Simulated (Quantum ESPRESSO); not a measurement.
TiP: zone-centre phonons under several settings

```
Ti P
1.0
     0.00000    2.77530    2.77530
     2.77530    0.00000    2.77530
     2.77530    2.77530    0.00000
Ti P
1 1
Direct
  0.50000 0.50000 0.50000
  0.25000 0.25000 0.25000
```

The cell was built by a generator and needn't be a form met in nature.

All runs used Quantum ESPRESSO 7.5; potentials GBRV 1.5 PBEsol; k mesh 8 × 8 × 8; no spin polarisation; cutoff 612 eV; occupations cold, width 0.2 eV.

```csv
level,geometry,volume (Å³/atom),pressure (GPa),lowest optical mode without the field (cm⁻¹)
PBEsol,relaxed at 0 GPa,20.66,0.0,379
PBEsol,relaxed at 5 GPa,19.68,5.0,407
PBEsol,relaxed at 10 GPa,?,10.0,?
PBEsol,relaxed at 20 GPa,17.64,20.0,473
PBEsol,relaxed at 40 GPa,15.90,40.0,543
```

Q: What stands in the row left open?

A: Volume 18.89 Å³/atom; lowest optical mode without the field 431 cm⁻¹.

Caveats: the cell is more than 3 GPa from zero pressure, which shifts response properties (some runs); the mesh is thin for the phonons of a metal (some runs); the volume moved by over 15 % at a fixed basis, so the end points are rough (some runs).

For the row left open. Caveat: the cell is more than 3 GPa from zero pressure, which shifts response properties.

Cost: 5 timed runs behind this (PBEsol phonon) took 2.9 to 3.4 min of wall time each (median 3.1 min), on one thread of Arm Neoverse V2. The hosts were shared, so the times are rough.
